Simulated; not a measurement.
**Two states of Cs2CrF5**

```xyz
8
Lattice="-0.1275 4.2136 4.5112 4.1327 -0.0366 4.4202 4.3830 4.3729 -0.2869" Properties=species:S:1:pos:R:3 pbc="T T T"
F     1.5245    4.2046    4.2833
F     4.1094    1.8146    4.1770
F     6.7559    4.5304    4.0321
F     4.2036    6.9347    4.1218
F     4.3739    4.3380    1.4831
Cr    4.1593    0.2337    4.4583
Cs    2.0222    2.1394    2.0160
Cs    6.4479    6.4592    6.7043
```

Method: PBE; PAW, plane waves to 420 eV, 4×4×4 (shifted by 0.5, 0.5, 0.5 steps) mesh, fermi-dirac occupations (width 0.1 eV), atoms fixed. The cell carries a charge of +1 e on a uniform background.

State A: no moments (no spin polarisation). State B: Cr6 up (collinear spin).

Which state is lower, and how do they differ?

State B is lower by 118.4 meV an atom at zero smearing; in free energy at this smearing B lies -101.5 meV an atom from A.

| state | free energy (meV/atom) | largest moment in a small sphere (μB) | net moment (μB/cell) | gap on mesh (eV) | pressure (GPa) | largest force (eV/Å) |
| --- | --- | --- | --- | --- | --- | --- |
| A | 101.5 | 0.00 | 0.00 | 0.04 (under the smearing) | n/a | 8.18 |
| B | 0.0 | 1.34 | 2.00 | 0.34 | n/a | 8.02 |

Origin: a cell with a point defect, so it need not be a known compound. Caveats: the exchange-correlation potential is rough where the density is thin; an odd or shifted mesh can miss the band edges, so this level's true gap may be smaller; atoms or cell far from equilibrium; charged cell with a uniform background; the Fermi level lies in a narrow band between gaps, which spin or distortion may split; the k mesh is coarse if the cell is a metal.

Cost: of two timed runs behind this (inputs of 8 atoms), the shorter needed 17 s of wall time and the longer 34 s, on one thread (processor not recorded). The program was a development build.
